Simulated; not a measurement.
Fcc Pt (110), 5 layers, DFT, r2SCAN, all-electron LAPW, scalar-relativistic, on 2 threads of Intel(R) Xeon(R) 6975P-C (Granite Rapids) (shared host).

Command: `dft run input.yaml --threads 2 --pin off --max-ram 4096MiB --backend cpu --events-out ev --progress --plain --runs-dir out`

```yaml
crystal:
  lattice:
    - [2.7871309958, 0.0, 0.0]
    - [0.0, 3.9415984544, 0.0]
    - [0.0, 0.0, 21.5743]
  atoms:
    - { symbol: Pt, position: [0.0, 0.0, 0.3778585193] }
    - { symbol: Pt, position: [0.5, 0.5, 0.4306815291] }
    - { symbol: Pt, position: [0.0, 0.0, 0.5000000001] }
    - { symbol: Pt, position: [0.5, 0.5, 0.5693184621] }
    - { symbol: Pt, position: [0.0, 0.0, 0.6221414893] }
kpoints:
  mp_grid: { grid: [13, 9, 1] }
scf:
  occupations: { method: fermi_dirac, width: 0.1 }
hamiltonian:
  xc: r2scan
  pseudopotentials: { kind: all_electron, lapw: { basis_error: 0.001 } }
output:
  forces: true
  stress: true
  eigenvalues: true
relax:
  f_tol: 0.01
  max_steps: 12
efield:
  axis: 3
  amplitude: 0
  dipole_correction: true
```

(1) How large is the problem that the program sets up?

(2) About how long does it take, and how much memory?

Results:

(1) 35 irreducible k-points, 3165 plane waves at Γ, 126 bands.

(2) 5.4 min of wall time for 15 SCF iterations over 1 geometries, with a peak of 1.9 GiB. Times on shared machines scatter by tens of per cent.
